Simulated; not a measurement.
A crystal relaxed with r2SCAN in a PAW code has space group P4/mmm (No. 123) and a = 4.115 Å, c = 5.820 Å.

```json
{"atom": "S", "site": "1a", "x": "0.0000", "y": "0.0000", "z": "0.0000"}
{"atom": "Xx", "site": "1b", "x": "0.0000", "y": "0.0000", "z": "0.5000"}
{"atom": "Se", "site": "1d", "x": "0.5000", "y": "0.5000", "z": "0.5000"}
{"atom": "Xx", "site": "1c", "x": "0.5000", "y": "0.5000", "z": "0.0000"}
```

r2SCAN gives a direct gap of 2.64 eV at Γ. A second conduction valley, at M, lies only 7 meV higher, so their order isn't settled. HSE06 gives a direct gap of 3.18 eV at Γ. A second conduction valley, at M, lies only 6 meV higher, so their order isn't settled. PBE gives a direct gap of 2.19 eV at Γ. A second conduction valley, at M, lies only 8 meV higher, so their order isn't settled. Meshes: r2SCAN 6×6×4, HSE06 4×4×4, PBE 6×6×4. r2SCAN's ε∞ is 4.8 along all three axes, to this precision.

Task: Which element is Xx?
A. Ba
B. Be
C. Ca
D. Sr

Result: C. Xx is Ca: an ordered 4-atom cell of Ca2SeS on the rocksalt lattice (P4/mmm). S has 6 Ca at 2.91 Å; Ca has 2 S at 2.91 Å and 4 Se at 2.91 Å; Se has 6 Ca at 2.91 Å; Ca has 2 Se at 2.91 Å and 4 S at 2.91 Å.

No spin polarisation and no zero-point or thermal motion; the cell was built from a prototype and may be hypothetical.

Spin-orbit coupling is left out.

The meshes of the hybrids are coarse, so their gaps aren't converged to the digits shown.

Timing: 7 timed runs behind this (inputs of 4 atoms) took 3.5 s to 1.7 min of wall time each (median 14 s), on 2 threads (processor not recorded). For example: PBE band structure, 3.5 s; r2SCAN single point, 4.8 s; PBE relaxation, 7.6 s; r2SCAN relaxation, 14 s; HSE06 single point, 70 s. The times give a sense of scale, and aren't a controlled comparison. The program was a development build.
